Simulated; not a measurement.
How RbCl answers to pressure

```yaml
crystal:
  lattice:
    - [0.00000, 3.70530, 3.70530]
    - [3.70530, 0.00000, 3.70530]
    - [3.70530, 3.70530, 0.00000]
  atoms:
    - { symbol: Rb, position: [0.00000, 0.00000, 0.00000] }
    - { symbol: Cl, position: [0.25000, 0.25000, 0.25000] }
```

The structure comes from a relaxation in the same program, started in the zincblende type, and has space group F-43m. Whether it is a known phase or the ground state wasn't checked.

These are results of DFT, PBE, all-electron LAPW, scalar-relativistic, not measurements.

Numerical set-up: a Γ-centred 11×11×11 k mesh, Fermi–Dirac smearing of 0.05 eV, basis error target 0.5 meV/atom, no spin polarisation.

The cell is scaled evenly with fractional coordinates held. Semilocal gaps are too small, but their slopes carry over better.

```json
{"V/V(cell)": "0.9600", "P (GPa)": "0.49", "gap on the k mesh (eV)": "4.531"}
{"V/V(cell)": "0.9800", "P (GPa)": "0.25", "gap on the k mesh (eV)": "4.497"}
{"V/V(cell)": "1.0000", "P (GPa)": "0.04", "gap on the k mesh (eV)": "4.463"}
{"V/V(cell)": "1.0200", "P (GPa)": "-0.14", "gap on the k mesh (eV)": "4.429"}
```

(1) From the rows at 0.9800 and 1.0200, what is the bulk modulus at the cell's volume?

(2) What are the gap's volume deformation potential and pressure coefficient?

(3) Predict the row at V/V(cell) = 1.0400. How far is a linear estimate of P off?

Answers

(1) B = −ΔP/Δln V = −[(-0.14) − (0.25)]/0.04001 = 9.7 GPa.

(2) dEg/dln V = (4.429 − 4.497)/0.04001 = -1.70 eV, and dEg/dP = −(dEg/dln V)/B = 175 meV/GPa: pressure widens the gap.

(3) P = -0.31 GPa, gap 4.396 eV. The linear estimate P(cell) − B ln(V/V(cell)) = -0.34 GPa misses by 0.03 GPa, since the modulus falls on expansion.

Timing: 5 timed runs behind this (inputs of 2 atoms) took 11 to 17 s of wall time each (median 13 s), on one thread (processor not recorded). The program was a development build.
